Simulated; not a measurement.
**Ga started in the widest void in zincblende GaP, 65 atoms, charge +1**

All numbers come from an electronic-structure code (PAW, plane waves, no spin–orbit coupling) at the single k point (¼, ¼, ¼) without its symmetry partners. The atoms were relaxed with PBEsol in a fixed cell; other functionals are single points on those atoms unless said otherwise. The valence top and gap of the host come from its small cell on a dense mesh, with the band extrema sought between the mesh points, lined up by the mean potential, PBEsol gap 1.45 eV, HSE06 gap 2.24 eV. The charge correction uses an assumed dielectric constant of 11.1.

Cell: a = 10.877 Å, b = 10.877 Å, c = 10.877 Å, α = 90.00°, β = 90.00°, γ = 90.00°.

Nearest atoms after relaxation, from the placed atom (for vacancies from the middle of the vacant sites): Ga at 2.56 Å, Ga at 2.56 Å, Ga at 2.56 Å, Ga at 2.57 Å, P at 2.73 Å, P at 2.73 Å, P at 2.73 Å, P at 2.76 Å.

Chemical potentials μ are those of reference phases of the elements at zero temperature by the same functional (the usual solids, diamond for C, grey Sn, and the molecules H2, N2, O2, F2, Cl2, Br2 and S8).

```csv
functional,E(defect) − E(host) − Σ nμ + q·E_VBM (eV),monopole (eV),alignment (eV),formation energy at E_F = VBM (eV),moment (μB),"wall time, shared host"
PBEsol,1.88,0.17,0.08,2.13,0 (no spin),16 s on NVIDIA H100 (relaxation)
```

(1) Estimate the formation energy and moment that HSE06 gives on these atoms.

(2) How does the monopole term follow by hand for this cubic cell?

HSE06 one-electron levels near the gap (the ten most localised at most), from the host's valence top, not corrected for the charge's images:

| level (eV) | spin | filling | atoms sharing it | element of the atom with most weight |
| --- | --- | --- | --- | --- |
| -0.19 | both | 2.00 | 51.7 | spread |
| -0.19 | both | 2.00 | 51.7 | spread |
| 0.51 | both | 2.00 | 13.1 | Ga |

All elements are taken at their own reference at once; growth conditions shift these energies, within the limits that competing phases set.

One k point and a cell of this size can leave errors of several tenths of an eV in such numbers.

## Answers

(1) 2.39 eV at E_F = VBM (2.14 eV before the monopole term 0.17 eV and the alignment 0.08 eV), moment 0 (no spin).

(2) q²·α·e²/(4πε₀)/(2εL) with the Madelung constant α = 2.837 and e²/4πε₀ = 14.40 eV·Å: 1 × 2.837 × 14.40 / (2 × 11.1 × 10.877) = 0.17 eV.
